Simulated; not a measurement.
# InP (zinc blende): energy and pressure against volume

Aim: for InP (zinc blende), map energy and pressure against volume; the runs are single point and phonons.

Computed with an electronic-structure code (DFT PBEsol, scalar-relativistic, plane waves, PAW, unless a step's input says otherwise).

**Measured values to compare with.**

A printed reference work, data compilation reports, for a bulk crystal of InP at 1.6 K: band gap 1.4236 eV (direct).

How close the calculation comes is told below.

## Step 1: The system as given

It takes space group F-43m (No. 216, cubic). The conventional cell has a = 5.947 Å, b = 5.947 Å, c = 5.947 Å, α = 90.00°, β = 90.00°, γ = 90.00°. In (site symmetry -43m) is surrounded by 4 P at 2.58 Å. P (site symmetry -43m) is surrounded by 4 In at 2.58 Å.

Coordinates:

```cif
data_structure
_symmetry_space_group_name_H-M 'P 1'
_symmetry_Int_Tables_number 1
_cell_length_a 4.2053
_cell_length_b 4.2053
_cell_length_c 4.2053
_cell_angle_alpha 60.000
_cell_angle_beta 60.000
_cell_angle_gamma 60.000
_cell_volume 52.59
loop_
_atom_site_label
_atom_site_type_symbol
_atom_site_fract_x
_atom_site_fract_y
_atom_site_fract_z
_atom_site_occupancy
In1 In 0.00000 0.00000 0.00000 1
P1 P 0.25000 0.25000 0.25000 1
```

## Step 2: Volume × 1.04

input.yaml reads:

```yaml
crystal:
  lattice:
    - [0.0, 2.9736228502, 2.9736228502]
    - [2.9736228502, 0.0, 2.9736228502]
    - [2.9736228502, 2.9736228502, 0.0]
  atoms:
    - { symbol: In, position: [0.0, 0.0, 0.0] }
    - { symbol: P, position: [0.25, 0.25, 0.25] }
scf:
  occupations: { method: fixed }
output:
  forces: true
  stress: true
  eigenvalues: true
  write_density: true
  write_potential: true
  elf: true
  volumetric_format: npy
hamiltonian:
  xc: pbesol
basis:
  ecutwfc: 500
kpoints:
  mp_grid: { grid: [10, 10, 10] }
```

On the command line:

```console
> dft run input.yaml --threads 4 --pin off --max-ram 10240MiB --backend cpu --events-out ev --progress --plain --runs-dir out
```

The program printed, shortened:

```text
Warning: RAYON_NUM_THREADS=4 ignored (pool sized by the plan → 4); use --threads N
[...]
Pseudopotentials: kind: paw
Pseudopotential: In, paw, valence charge 13, recommended cutoff 420 eV (normal), In.paw
Pseudopotential: P, paw, valence charge 5, recommended cutoff 420 eV (normal), P.paw
Functional definition: PBEsol
[...]
Crystal: 2 atoms, lattice volume = 52.588 Å³
Basis set: ecut = 500 eV, 1363 PW (Γ), exchange–correlation on 64×64×64 points (8 copies of the dense FFT grid, shifted against one another)
Bands: 13, of which v1, the nominal top of the filled ones, is band 9 counted from 1 (8 counted from 0)
Symmetry: 24 space group operations
Space group: F-43m (ITA 216), of the structure as read, at distance tolerance 3.7e-5 Å
k-points: 47 of 1000 (time reversal used)
[...]
SCF iter   1: F=—  HF=-6265.866060 eV  |F-HF|=—  |Δ(HF+E_count)|=         —  Δρ=5.43e-3  dr2=2.83e-2  ethr=1.77e-3  ⟨swp⟩=5.2  Hψ=3232  notcnv=0  defer=87
[...]
SCF iter   6: F=-6265.856016 eV  HF=-6265.856016 eV  |F-HF|=6.65e-9  |Δ(HF+E_count)|=   4.46e-7  Δρ=6.30e-6  dr2=1.63e-8  ethr=5.56e-10  ⟨swp⟩=14.1  Hψ=5872  notcnv=0
[...]
SCF converged after 6 iterations
Free energy (F): -6265.856016 eV
[...]
E sigma→0 (E₀):  -6265.856016 eV
Fermi energy:    6.348854 eV
[...]
--- Forces (eV/Å), atoms counted from 1 ---
  atom   1  In     0.00000000    -0.00000000    -0.00000000
  atom   2  P     -0.00000000     0.00000000     0.00000000
[...]
--- Stress (GPa, compression-positive) ---
       -2.157399       0.000000       0.000000
       -0.000000      -2.157399       0.000000
        0.000000       0.000000      -2.157399
  P = ⅓ Tr σ = -2.1574 GPa (-21.574 kbar)
--- Band table (eV; the first three rows and the last of 47) ---
  k-point 0: bands = ["-7.7260", "-7.7260", "-7.7260", "-7.5916", "-7.5916", "-4.9030", "6.3489", "6.3489", "6.3489", "6.7303", "10.3604", "10.3604", "10.3604"]
[...]
```

It took 2.2 s on 4 threads of Arm Neoverse V1, shared host; peak memory 0.39 GiB.

The maps below are laid out on this run's own conventional cell (a, b, c = 5.947, 5.947, 5.947 Å).

Density in a lattice plane of the grid's cell (edges 5.95 and 5.95 Å, at 0.000 of the third edge), which holds In.

Ten even steps from ' ' (0.01 e/Å³) to '@' (13.05 e/Å³):
```
**++::                                      ::++
::::..                                      ..::
                                                
                                                
                                                
                                                
                                                
                    ..::::::..                  
                    ::++**++::                  
                  ..--##@@##--..                
                    ::++**++::                  
                    ..::::::..                  
                                                
                                                
                                                
                                                
                                                
::::..                                      ..::
**++::                                      ::++
@@##--..                                  ..--##
```
Columns run along the first of these edges and rows up along the second, over one cell in 24 and 20 even steps from the bottom left corner. Atoms in the plane (fractional): In at (0.00, 0.00), In at (0.50, 0.50).

ELF in the same plane.

Ten even steps from '0' (0.00) to '9' (0.50):
```
002544431000000013444520
234445543100000134554443
544457765321112356775444
444689987532223578997644
345689998654345689998654
223578998644444689987532
112356775444544457765321
000134554443234445543100
000013444520002544431000
000012344410001444321000
000013444520002544431000
000134554443234445543100
112356775444544457765321
223578997644444689987532
345689998654345689998654
444689987532223578998644
544457765321112356775444
234445543100000134554443
002544431000000013444520
001444321000000012344410
```
Columns run along the first of these edges and rows up along the second, over one cell in 24 and 20 even steps from the bottom left corner. Atoms in the plane (fractional): In at (0.00, 0.00), In at (0.50, 0.50).

Both are smooth fields of the valence electrons: close to the nuclei they are not physical.

The highest ELF values outside the cores: 0.90 on the P–In line, 0.9 Å from P; 0.89 in the shell around P, 0.8 Å from P.

## Step 3: Volume × 1.0

input.yaml reads:

```yaml
crystal:
  lattice:
    - [0.0, 2.935, 2.935]
    - [2.935, 0.0, 2.935]
    - [2.935, 2.935, 0.0]
  atoms:
    - { symbol: In, position: [0.0, 0.0, 0.0] }
    - { symbol: P, position: [0.25, 0.25, 0.25] }
scf:
  occupations: { method: fixed }
output:
  forces: true
  stress: true
  eigenvalues: true
hamiltonian:
  xc: pbesol
basis:
  ecutwfc: 500
kpoints:
  mp_grid: { grid: [10, 10, 10] }
```

On the command line:

```console
> dft run input.yaml --threads 4 --pin off --max-ram 10240MiB --backend cpu --events-out ev --progress --plain --runs-dir out
```

The program printed, shortened:

```text
Warning: RAYON_NUM_THREADS=4 ignored (pool sized by the plan → 4); use --threads N
[...]
[... 4 set-up lines as earlier in the session ...]
[...]
Crystal: 2 atoms, lattice volume = 50.566 Å³
Basis set: ecut = 500 eV, 1243 PW (Γ), exchange–correlation on 64×64×64 points (8 copies of the dense FFT grid, shifted against one another)
Bands: 13, of which v1, the nominal top of the filled ones, is band 9 counted from 1 (8 counted from 0)
[... 2 set-up lines as earlier in the session ...]
k-points: 47 of 1000 (time reversal used)
[...]
SCF iter   1: F=—  HF=-6265.878208 eV  |F-HF|=—  |Δ(HF+E_count)|=         —  Δρ=5.49e-3  dr2=2.68e-2  ethr=1.77e-3  ⟨swp⟩=5.4  Hψ=3261  notcnv=0  defer=87
[...]
SCF iter   6: F=-6265.868429 eV  HF=-6265.868429 eV  |F-HF|=3.23e-10  |Δ(HF+E_count)|=   2.19e-7  Δρ=4.20e-6  dr2=7.14e-9  ethr=5.56e-10  ⟨swp⟩=10.7  Hψ=4125  notcnv=0
[...]
SCF converged after 6 iterations
Free energy (F): -6265.868429 eV
[...]
E sigma→0 (E₀):  -6265.868429 eV
Fermi energy:    6.833976 eV
[...]
--- Forces (eV/Å), atoms counted from 1 ---
  atom   1  In     0.00000000    -0.00000000     0.00000000
  atom   2  P     -0.00000000     0.00000000     0.00000000
[...]
--- Stress (GPa, compression-positive) ---
        0.282159       0.000000      -0.000000
        0.000000       0.282159       0.000000
       -0.000000       0.000000       0.282159
  P = ⅓ Tr σ = 0.2822 GPa (2.822 kbar)
--- Band table (eV; the first three rows and the last of 47) ---
  k-point 0: bands = ["-7.3155", "-7.3155", "-7.3155", "-7.1623", "-7.1623", "-4.6795", "6.8340", "6.8340", "6.8340", "7.4260", "10.8465", "10.8465", "10.8465"]
[...]
```

It took 1.4 s on 4 threads of Arm Neoverse V1, shared host; peak memory 0.38 GiB.

## Step 4: Volume × 0.96

input.yaml, as its differences from that of step 3:

```diff
@@ -2,5 +2,5 @@
   lattice:
-    - [0.0, 2.935, 2.935]
-    - [2.935, 0.0, 2.935]
-    - [2.935, 2.935, 0.0]
+    - [0.0, 2.8953329753, 2.8953329753]
+    - [2.8953329753, 0.0, 2.8953329753]
+    - [2.8953329753, 2.8953329753, 0.0]
   atoms:
```

On the command line:

```console
> dft run input.yaml --threads 4 --pin off --max-ram 10240MiB --backend cpu --events-out ev --progress --plain --runs-dir out
```

The program printed, shortened:

```text
Warning: RAYON_NUM_THREADS=4 ignored (pool sized by the plan → 4); use --threads N
[...]
[... 4 set-up lines as earlier in the session ...]
[...]
Crystal: 2 atoms, lattice volume = 48.543 Å³
Basis set: ecut = 500 eV, 1243 PW (Γ), exchange–correlation on 60×60×60 points (8 copies of the dense FFT grid, shifted against one another)
Bands: 13, of which v1, the nominal top of the filled ones, is band 9 counted from 1 (8 counted from 0)
[... 1 set-up line as earlier in the session ...]
Space group: F-43m (ITA 216), of the structure as read, at distance tolerance 3.6e-5 Å
k-points: 47 of 1000 (time reversal used)
[...]
SCF iter   1: F=—  HF=-6265.855979 eV  |F-HF|=—  |Δ(HF+E_count)|=         —  Δρ=5.48e-3  dr2=2.52e-2  ethr=1.77e-3  ⟨swp⟩=5.4  Hψ=3284  notcnv=0  defer=87
[...]
SCF iter   6: F=-6265.846306 eV  HF=-6265.846306 eV  |F-HF|=2.55e-11  |Δ(HF+E_count)|=   2.35e-7  Δρ=6.58e-6  dr2=1.66e-8  ethr=5.56e-10  ⟨swp⟩=10.0  Hψ=3956  notcnv=0
[...]
SCF converged after 6 iterations
Free energy (F): -6265.846306 eV
[...]
E sigma→0 (E₀):  -6265.846306 eV
Fermi energy:    7.363101 eV
[...]
--- Forces (eV/Å), atoms counted from 1 ---
  atom   1  In     0.00000000    -0.00000000     0.00000000
  atom   2  P     -0.00000000    -0.00000000    -0.00000000
[...]
--- Stress (GPa, compression-positive) ---
        3.336642       0.000000       0.000000
        0.000000       3.336642       0.000000
       -0.000000       0.000000       3.336642
  P = ⅓ Tr σ = 3.3366 GPa (33.366 kbar)
--- Band table (eV; the first three rows and the last of 47) ---
  k-point 0: bands = ["-6.8783", "-6.8783", "-6.8783", "-6.7035", "-6.7035", "-4.4391", "7.3631", "7.3631", "7.3631", "8.1730", "11.3698", "11.3698", "11.3698"]
[...]
```

It took 1.4 s on 4 threads of Arm Neoverse V1, shared host; peak memory 0.37 GiB.

## Step 5: Volume × 0.92

input.yaml reads:

```yaml
crystal:
  lattice:
    - [0.0, 2.854548205, 2.854548205]
    - [2.854548205, 0.0, 2.854548205]
    - [2.854548205, 2.854548205, 0.0]
  atoms:
    - { symbol: In, position: [0.0, 0.0, 0.0] }
    - { symbol: P, position: [0.25, 0.25, 0.25] }
scf:
  occupations: { method: fixed }
output:
  forces: true
  stress: true
  eigenvalues: true
  write_density: true
  write_potential: true
  elf: true
  volumetric_format: npy
hamiltonian:
  xc: pbesol
basis:
  ecutwfc: 500
kpoints:
  mp_grid: { grid: [10, 10, 10] }
```

On the command line:

```console
> dft run input.yaml --threads 4 --pin off --max-ram 10240MiB --backend cpu --events-out ev --progress --plain --runs-dir out
```

The program printed, shortened:

```text
[...]
SCF converged after 6 iterations
Free energy (F): -6265.780972 eV
[...]
E sigma→0 (E₀):  -6265.780972 eV
Fermi energy:    7.942096 eV
[...]
--- Forces (eV/Å), atoms counted from 1 ---
  atom   1  In     0.00000000    -0.00000000    -0.00000000
  atom   2  P     -0.00000000     0.00000000    -0.00000000
[...]
--- Stress (GPa, compression-positive) ---
        7.156181       0.000000       0.000000
       -0.000000       7.156181       0.000000
       -0.000000       0.000000       7.156181
  P = ⅓ Tr σ = 7.1562 GPa (71.562 kbar)
--- Band table (eV; the first three rows and the last of 47) ---
  k-point 0: bands = ["-6.4123", "-6.4123", "-6.4123", "-6.2124", "-6.2124", "-4.1794", "7.9421", "7.9421", "7.9421", "8.9762", "11.9350", "11.9350", "11.9350"]
[...]
```

Wall time 1.9 s (4 threads of Arm Neoverse V1, shared host); peak memory 0.38 GiB.

Axes a, b and c in the maps are those of this run's conventional cell (a, b, c = 5.709, 5.709, 5.709 Å).

Density in a lattice plane of the grid's cell (edges 5.71 and 5.71 Å, at 0.000 of the third edge), which holds In.

Ten even steps from ' ' (0.02 e/Å³) to '@' (13.05 e/Å³):
```
##++--..                                  ..--++
::::..                                      ..::
                                                
                                                
                                                
                                                
                                                
                    ..::::::..                  
                  ..--++##++--..                
                  ..==##@@##==..                
                  ..--++##++--..                
                    ..::::::..                  
                                                
                                                
                                                
                                                
                                                
::::..                                      ..::
##++--..                                  ..--++
@@##==..                                  ..==##
```
Columns run along the first of these edges and rows up along the second, over one cell in 24 and 20 even steps from the bottom left corner. Atoms in the plane (fractional): In at (0.00, 0.00), In at (0.50, 0.50).

ELF in the same plane.

Values, 12 rows by 12 columns:
```
0.06 0.18 0.22 0.27 0.15 0.05 0.02 0.05 0.15 0.27 0.23 0.18
0.25 0.22 0.34 0.45 0.32 0.15 0.08 0.15 0.32 0.45 0.34 0.23
0.20 0.27 0.45 0.52 0.45 0.27 0.19 0.27 0.45 0.52 0.45 0.27
0.08 0.15 0.32 0.45 0.34 0.22 0.25 0.23 0.33 0.45 0.32 0.15
0.02 0.05 0.15 0.27 0.22 0.18 0.06 0.18 0.23 0.27 0.15 0.05
0.01 0.02 0.08 0.20 0.25 0.06 0.00 0.06 0.25 0.19 0.08 0.02
0.02 0.05 0.15 0.27 0.23 0.18 0.06 0.18 0.22 0.27 0.15 0.05
0.08 0.15 0.32 0.45 0.34 0.23 0.25 0.22 0.34 0.45 0.32 0.15
0.19 0.27 0.45 0.52 0.45 0.27 0.20 0.27 0.45 0.52 0.45 0.27
0.25 0.23 0.33 0.45 0.32 0.15 0.08 0.15 0.32 0.45 0.34 0.22
0.06 0.18 0.23 0.27 0.15 0.05 0.02 0.05 0.15 0.27 0.22 0.18
0.00 0.06 0.25 0.19 0.08 0.02 0.01 0.02 0.08 0.20 0.25 0.06
```
Columns run along the first of these edges and rows up along the second, over one cell in 12 and 12 even steps from the bottom left corner. Atoms in the plane (fractional): In at (0.00, 0.00), In at (0.50, 0.50).

Both are smooth fields of the valence electrons: close to the nuclei they are not physical.

Maxima of ELF outside the ion cores: 0.89 on the P–In line, 0.8 Å from P.

## Step 6: Volume × 0.88

input.yaml reads:

```yaml
crystal:
  lattice:
    - [0.0, 2.8125634561, 2.8125634561]
    - [2.8125634561, 0.0, 2.8125634561]
    - [2.8125634561, 2.8125634561, 0.0]
  atoms:
    - { symbol: In, position: [0.0, 0.0, 0.0] }
    - { symbol: P, position: [0.25, 0.25, 0.25] }
scf:
  occupations: { method: fixed }
output:
  forces: true
  stress: true
  eigenvalues: true
hamiltonian:
  xc: pbesol
basis:
  ecutwfc: 500
kpoints:
  mp_grid: { grid: [10, 10, 10] }
```

On the command line:

```console
> dft run input.yaml --threads 4 --pin off --max-ram 10240MiB --backend cpu --events-out ev --progress --plain --runs-dir out
```

The program printed, shortened:

```text
[...]
SCF converged after 6 iterations
Free energy (F): -6265.661601 eV
[...]
E sigma→0 (E₀):  -6265.661601 eV
Fermi energy:    8.578409 eV
[...]
--- Forces (eV/Å), atoms counted from 1 ---
  atom   1  In     0.00000000     0.00000000     0.00000000
  atom   2  P     -0.00000000     0.00000000     0.00000000
[...]
--- Stress (GPa, compression-positive) ---
       11.933634      -0.000000      -0.000000
        0.000000      11.933634       0.000000
       -0.000000       0.000000      11.933634
  P = ⅓ Tr σ = 11.9336 GPa (119.336 kbar)
--- Band table (eV; the first three rows and the last of 47) ---
  k-point 0: bands = ["-5.9146", "-5.9146", "-5.9146", "-5.6856", "-5.6856", "-3.8976", "8.5784", "8.5784", "8.5784", "9.8415", "12.5474", "12.5474", "12.5474"]
[...]
```

It took 1.2 s on 4 threads of Arm Neoverse V1, shared host; peak memory 0.36 GiB.

## Step 7: Volume × 0.84

input.yaml, as its differences from that of step 6:

```diff
@@ -2,5 +2,5 @@
   lattice:
-    - [0.0, 2.8125634561, 2.8125634561]
-    - [2.8125634561, 0.0, 2.8125634561]
-    - [2.8125634561, 2.8125634561, 0.0]
+    - [0.0, 2.7692863664, 2.7692863664]
+    - [2.7692863664, 0.0, 2.7692863664]
+    - [2.7692863664, 2.7692863664, 0.0]
   atoms:
```

On the command line:

```console
> dft run input.yaml --threads 4 --pin off --max-ram 10240MiB --backend cpu --events-out ev --progress --plain --runs-dir out
```

The program printed, shortened:

```text
Warning: RAYON_NUM_THREADS=4 ignored (pool sized by the plan → 4); use --threads N
[...]
[... 4 set-up lines as earlier in the session ...]
[...]
Crystal: 2 atoms, lattice volume = 42.475 Å³
Basis set: ecut = 500 eV, 1067 PW (Γ), exchange–correlation on 60×60×60 points (8 copies of the dense FFT grid, shifted against one another)
Bands: 13, of which v1, the nominal top of the filled ones, is band 9 counted from 1 (8 counted from 0)
[... 1 set-up line as earlier in the session ...]
Space group: F-43m (ITA 216), of the structure as read, at distance tolerance 3.5e-5 Å
k-points: 47 of 1000 (time reversal used)
[...]
SCF iter   1: F=—  HF=-6265.481264 eV  |F-HF|=—  |Δ(HF+E_count)|=         —  Δρ=5.61e-3  dr2=1.75e-2  ethr=1.77e-3  ⟨swp⟩=5.5  Hψ=3385  notcnv=0  defer=85
[...]
SCF iter   6: F=-6265.474599 eV  HF=-6265.474599 eV  |F-HF|=8.00e-11  |Δ(HF+E_count)|=   2.35e-8  Δρ=2.17e-6  dr2=1.26e-9  ethr=1.39e-10  ⟨swp⟩=7.7  Hψ=3866  notcnv=0
[...]
SCF converged after 6 iterations
Free energy (F): -6265.474599 eV
[...]
E sigma→0 (E₀):  -6265.474599 eV
Fermi energy:    9.280672 eV
[...]
--- Forces (eV/Å), atoms counted from 1 ---
  atom   1  In     0.00000000     0.00000000    -0.00000000
  atom   2  P     -0.00000000    -0.00000000     0.00000000
[...]
--- Stress (GPa, compression-positive) ---
       17.918131       0.000000      -0.000000
        0.000000      17.918131       0.000000
       -0.000000       0.000000      17.918131
  P = ⅓ Tr σ = 17.9181 GPa (179.181 kbar)
--- Band table (eV; the first three rows and the last of 47) ---
  k-point 0: bands = ["-5.3820", "-5.3820", "-5.3820", "-5.1191", "-5.1191", "-3.5902", "9.2807", "9.2807", "9.2807", "10.7751", "13.2134", "13.2134", "13.2134"]
[...]
```

It took 1.2 s on 4 threads of Arm Neoverse V1, shared host; peak memory 0.35 GiB.

(Part 1 of 2 ends here.)
